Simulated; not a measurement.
## Pa₂Ge (antifluorite structure)

Method: PBE, scalar-relativistic; collinear spin; PAW, 420 eV, Γ-centred 10×10×10 mesh, 0.05 eV Gaussian smearing. The datasets are the program's generated set soft_2.

```
CELL_PARAMETERS angstrom
0.00000 3.38122 3.38122
3.38122 0.00000 3.38122
3.38122 3.38122 0.00000
ATOMIC_POSITIONS crystal
Pa 0.25000 0.25000 0.25000
Pa 0.75000 0.75000 0.75000
Ge 0.00000 0.00000 0.00000
```

The cell came from substitution into a structure type; whether the compound takes it is for experiment to say.

Magnetic state: weakly polarised, site spin moments Pa 0.05 μB.

The geometry was relaxed with PBE and stays fixed; the gap of the first row includes a band path, the others are on their meshes. A negative pressure means that the level wants a smaller cell.

| level | k-mesh | gap (eV) | P (GPa) | largest spin moment (μB) | f electrons (Löwdin) | rough cost (core-min) |
| --- | --- | --- | --- | --- | --- | --- |
| PBE | 10×10×10 | metal | -0.1 | 0.05 | 1.64 | – |

And under PBE with spin–orbit coupling, moments started along [001] (10×10×10): gap, the largest spin moment, pressure?

Gap zero (metallic), pressure 0.4 GPa, largest spin moment 0.00 μB; cost roughly 8 core-minutes.

What do the gap, the largest spin moment and the pressure become under PBEsol (10×10×10)?

Gap zero (metallic), pressure -4.1 GPa, largest spin moment 0.00 μB.

Give the gap, the largest spin moment and the pressure for LDA (10×10×10).

Gap zero (metallic), pressure -6.1 GPa, largest spin moment 0.00 μB.

What do the gap, the largest spin moment and the pressure become under r²SCAN (10×10×10, 500 eV)?

Gap zero (metallic), pressure 1.1 GPa, largest spin moment 0.90 μB; cost of the order of 50 core-seconds.

**Why the levels differ.**

The pressures rise from LDA over PBEsol to PBE. The gradient terms favour an uneven density and so weaken the binding; PBEsol's are smaller than PBE's, and LDA has none.

Site moments are integrated over atomic spheres, and over Gaussian weights of 0.5 Å with spin–orbit coupling, which catches less, so rows with and without it don't compare exactly; the coupling itself also lowers spin moments.

The run wasn't fully tested for a lower electronic state.

Levels after the first row that show no cost went on from its state.

Pressures are a third of the stress tensor's trace; costs are rough, on shared cores (Intel(R) Xeon(R) Platinum 8375C CPU @ 2.90GHz (Ice Lake)).
